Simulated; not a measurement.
**Sc5S: from a guess to a relaxed structure**

All numbers below come from DFT PBE, scalar-relativistic, plane waves, PAW. Cutoff 420 eV, Gaussian smearing, Γ-centred meshes. Cell and atoms relax first on a coarse mesh, the cell is then made exact in the group found at 0.06 to 0.08 Å, and last on a converged mesh; the steps can't lower the symmetry of their start. A test start found moments, so the last steps have collinear spin.

Recipe of this trial structure of Sc5S: random cell by space group and Wyckoff sites (P-3m1, No. 164). Its size is a rough estimate.

```
CELL_PARAMETERS angstrom
3.71267 0.00000 0.00000
-1.85634 3.21527 0.00000
0.00000 0.00000 9.71872
ATOMIC_POSITIONS crystal
Sc 0.00000 0.00000 0.17695
Sc 0.00000 0.00000 0.82305
Sc 0.33333 0.66667 0.95584
Sc 0.66667 0.33333 0.04416
Sc 0.00000 0.00000 0.50000
S 0.00000 0.00000 0.00000
```

Energies over the elements count from the elements' standard structures at the same level, with no fitted energy shifts.

Q: What does it relax into?

A: The symmetry stays P-3m1 (No. 164). The volume per atom grows by 22.2 %, from 19.3 to 23.6 Å³. The shortest distance goes from 1.72 Å (Sc–S) to 2.53 Å (Sc–S). The ratio c/a of the conventional cell changes by a factor of 1.63. Conventional cell: a = 3.375 Å, c = 14.366 Å. Sc on a site of symmetry 3m is surrounded by 1 Sc at 2.99 Å and 9 Sc at 3.23–3.38 Å; Sc on a second site of symmetry 3m is surrounded by 3 S at 2.53 Å and 9 Sc at 3.23–3.38 Å; around Sc on a site of symmetry -3m lie 2 Sc at 2.99 Å and 6 Sc at 3.38 Å; S is surrounded by 6 Sc at 2.53 Å.

```
CELL_PARAMETERS angstrom
3.37541 0.00000 0.00000
-1.68771 2.92319 0.00000
0.00000 0.00000 14.36639
ATOMIC_POSITIONS crystal
Sc 0.00000 0.00000 0.29198
Sc 0.00000 0.00000 0.70802
Sc 0.33333 0.66667 0.88755
Sc 0.66667 0.33333 0.11245
Sc 0.00000 0.00000 0.50000
S 0.00000 0.00000 0.00000
```

Q: Give its energy and gap.

A:

- Energy over the elements: −0.43 eV/atom
- Gap on the 12×12×2 mesh of the 6-atom cell: 0 eV (a metal)
- Net moment per atom: 0.39 μB
- Moment by site: Sc 0.4 (×2), 0.5 μB

The last run used collinear spin and Gaussian smearing of 0.10 eV. The reference form of S is held partly by dispersion forces, which this level lacks. Another magnetic order may lie lower. A structure relaxed within its symmetry needn't be a true minimum. Another cell of the same search, in P-3m1, lies 133 meV/atom lower, so this cell isn't the stable form at this level. Site moments count only spheres around the atoms; the net moment includes the space between them.

Time and hardware: 5 of the runs behind this (inputs of 6 atoms; 1 unconverged or failed) lasted 14 s to 2.1 min of wall time each (median 43 s), on one thread of Intel Xeon Platinum 8488C (Sapphire Rapids). Of these: PBE single point, 14 s; PBE cell relaxation (3 runs), 19 s to 2.1 min each. Launch command: `dft run input.yaml --threads 1 --pin off --max-ram 2560MiB --backend cpu --events-out ev --progress --plain --runs-dir out`. This isn't a like-for-like benchmark. The hosts were shared with other jobs. The program was a development build.
